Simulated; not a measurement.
# SiC: the cost of one run

Method: DFT r2SCAN, scalar-relativistic, plane waves, PAW.

28 further runs of the same task are left out: 28 set aside as unsound or not needed.

## 1. The structure to begin with

Symmetry: P3m1, No. 156, trigonal system. Conventional cell: a = 2.925 Å, b = 2.925 Å, c = 28.000 Å, α = 90.00°, β = 90.00°, γ = 120.00°. Around C (site symmetry 3m) lie 3 Si at 1.74 Å. Si (site symmetry 3m) has 3 C at 1.74 Å as nearest neighbours.

Structure file:

```cif
data_structure
_symmetry_space_group_name_H-M 'P3m1'
_symmetry_Int_Tables_number 156
_cell_length_a 2.9250
_cell_length_b 2.9250
_cell_length_c 28.0000
_cell_angle_alpha 90.000
_cell_angle_beta 90.000
_cell_angle_gamma 120.000
_cell_volume 207.46
loop_
_atom_site_label
_atom_site_type_symbol
_atom_site_symmetry_multiplicity
_atom_site_Wyckoff_symbol
_atom_site_fract_x
_atom_site_fract_y
_atom_site_fract_z
_atom_site_occupancy
C1 C 1 b 0.33333 0.66667 0.50766 1
Si1 Si 1 c 0.66667 0.33333 0.49234 1
```

This is the geometry of the first run shown, built on a cell relaxed beforehand with the same method.

## 2. Plan of the line

Atoms count from 1 in the order of the input.

The lattice constant and the buckling of a sheet are varied, nothing relaxed.

- lattice constant a of the sheet (both vectors scaled alike): 8 values from 2.925 to 3.202 Å
- buckling: height of C1 above Si2: 8 values from 0.000 to 1.000 Å

Nothing else is relaxed. Points are written as (first, second).

## 3. The run at (2.925 Å, 0.429 Å)

Along c the cell is not periodic, so the sheet has no images above or below.

input.yaml reads:

```yaml
crystal:
  lattice:
    - [2.925, 0.0, 0.0]
    - [-1.4625, 2.5331243061, 0.0]
    - [0.0, 0.0, 28.0]
  atoms:
    - { symbol: C, position: [0.3333333333, 0.6666666667, 0.5076607143] }
    - { symbol: Si, position: [0.6666666667, 0.3333333333, 0.4923392857] }
  periodic: [true, true, false]
basis:
  ecutwfc: 500
kpoints:
  mp_grid: { grid: [9, 9, 1] }
hamiltonian:
  xc: r2scan
scf:
  occupations: { method: gaussian, width: 0.02 }
output:
  forces: true
  stress: true
  eigenvalues: true
```

Started as:

```bash
> dft run input.yaml --threads 1 --pin off --max-ram 3072MiB --backend cpu --events-out ev --progress --plain --runs-dir out
```

Q: Estimate wall time and peak memory on 1 thread of Arm Neoverse V1, shared host.

About 10 s, with a peak of 0.82 GiB.
